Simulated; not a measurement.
Crystal: SiC.

```
Si C
1.0
     0.00000    2.41751    2.41751
     2.41751    0.00000    2.41751
     2.41751    2.41751    0.00000
Si C
1 1
Direct
  0.00000 0.00000 0.00000
  0.50000 0.50000 0.50000
```

The cell was built by a generator and needn't be a form met in nature.

```yaml
Program: an electronic-structure code
Task: relaxation of cell and atoms
Functional: BLYP
Potentials_or_basis: built-in PAW
Cutoff: "420 eV (not typed: the program's choice for these potentials)"
k_mesh: 10 × 10 × 10
Occupations: fermi-dirac, width 0.05 eV
Spin: no spin polarisation
```

At the start: volume 14.13 Å³/atom.

Question: Where does the relaxation end?

Answer: It ends after 8 steps and the volume is 8.67 Å³/atom (-38.6 %); space group Fm-3m (No. 225, to 0.05 Å).

Step by step:
```tsv
step	energy change (eV)	largest force (eV/Å)	volume (Å³)
1	0.0000	0.0000	28.26
2	-0.7800	0.0000	24.32
3	-1.4203	0.0000	20.77
4	-1.7531	0.0000	17.58
5	-1.7554	0.0000	17.37
6	-1.7523	0.0000	17.37
7	-1.7524	0.0000	17.34
8	-1.7523	0.0000	17.34
```

Final structure:
```
CELL_PARAMETERS angstrom
0.00000 2.05427 2.05427
2.05427 0.00000 2.05427
2.05427 2.05427 0.00000
ATOMIC_POSITIONS crystal
Si 0.00000 0.00000 0.00000
C 0.50000 0.50000 0.50000
```

Caveat: the volume moved by over 15 %; the plane-wave basis is chosen anew once the cell has moved, so the energies of steps on either side of that aren't comparable; the pressure holds a Pulay correction of +0.3 GPa for the finite cutoff; the PAW data sets come from PBE, with cores solved anew for the run's functional, which leaves a small shift of forces and pressure.

Cost: the BLYP cell relaxation behind this (2 atoms in its input) took 3.3 s (wall time) on 2 threads of Arm Neoverse V2, with a peak memory of 0.28 GiB. Launch command: `dft run input.yaml --threads 2 --pin off --max-ram 5632MiB --backend cpu --events-out ev --progress --plain --runs-dir out`. The host was shared with other jobs. The program was a development build.
